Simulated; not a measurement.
Structure: CSnHH as a chair-type functionalised monolayer, at its r2SCAN minimum. The sheet's in-plane cell has a = 3.576 Å, b = 3.576 Å (γ = 120.0°), and its outermost atoms lie 3.48 Å apart along the normal. C is surrounded by 1 H at 1.10 Å and 3 Sn at 2.17 Å; Sn is surrounded by 1 H at 1.72 Å and 3 C at 2.17 Å; H is surrounded by 1 C at 1.10 Å; H is surrounded by 1 Sn at 1.72 Å.

```cif
data_structure
_symmetry_space_group_name_H-M 'P 1'
_symmetry_Int_Tables_number 1
_cell_length_a 3.5757
_cell_length_b 3.5757
_cell_length_c 30.6317
_cell_angle_alpha 90.000
_cell_angle_beta 90.000
_cell_angle_gamma 120.000
_cell_volume 339.18
loop_
_atom_site_label
_atom_site_type_symbol
_atom_site_fract_x
_atom_site_fract_y
_atom_site_fract_z
_atom_site_occupancy
C1 C 0.33333 0.66667 0.33718 1
Sn1 Sn 0.66667 0.33333 0.31551 1
H1 H 0.33333 0.66667 0.37294 1
H2 H 0.66667 0.33333 0.25932 1
```
The sheet repeats along a and b alone.

The questions ask for values computed with a plane-wave code on this geometry. No spin polarisation. The prototype was imposed, so other structures may be more stable.

Given (12×12×1 mesh): r2SCAN gives a direct gap of 2.60 eV at Γ.

Problem. What does PBE give for the gap (12×12×1 mesh)?

Solution. With PBE the gap is 2.27 eV and direct, at Γ. The gap differs by -0.33 eV from r2SCAN's.

Problem. What does HSE06 give for the gap (6×6×1 mesh)?

Solution. The HSE06 gap is direct at Γ: 3.15 eV. The gap differs by +0.55 eV from r2SCAN's.

Problem. How does the gap change from r2SCAN to LC-ωPBE (6×6×1)?

Solution. The LC-ωPBE gap is direct at Γ: 7.42 eV. The gap differs by +4.82 eV from r2SCAN's.

Problem. What does Hartree-Fock give for the gap (6×6×1 mesh)?

Solution. Hartree-Fock gives a direct gap of 7.06 eV at Γ. The gap differs by +4.46 eV from r2SCAN's.

Problem. Roughly how does the cost of the LC-ωPBE run (6×6×1) compare with r2SCAN's (12×12×1)?

Solution. About 24 times as much (14 core-minutes against 40 core-seconds, on 4 threads of Arm Neoverse V2, with other jobs on the host).

No spin-orbit coupling is included; it can move band edges with weight on the heavy atoms by tenths of an eV.

The meshes of the hybrids are coarse, so their gaps aren't converged to the digits shown.

For some runs the program warns that the potential is rough where the density is thin, which bears on empty states near the vacuum.
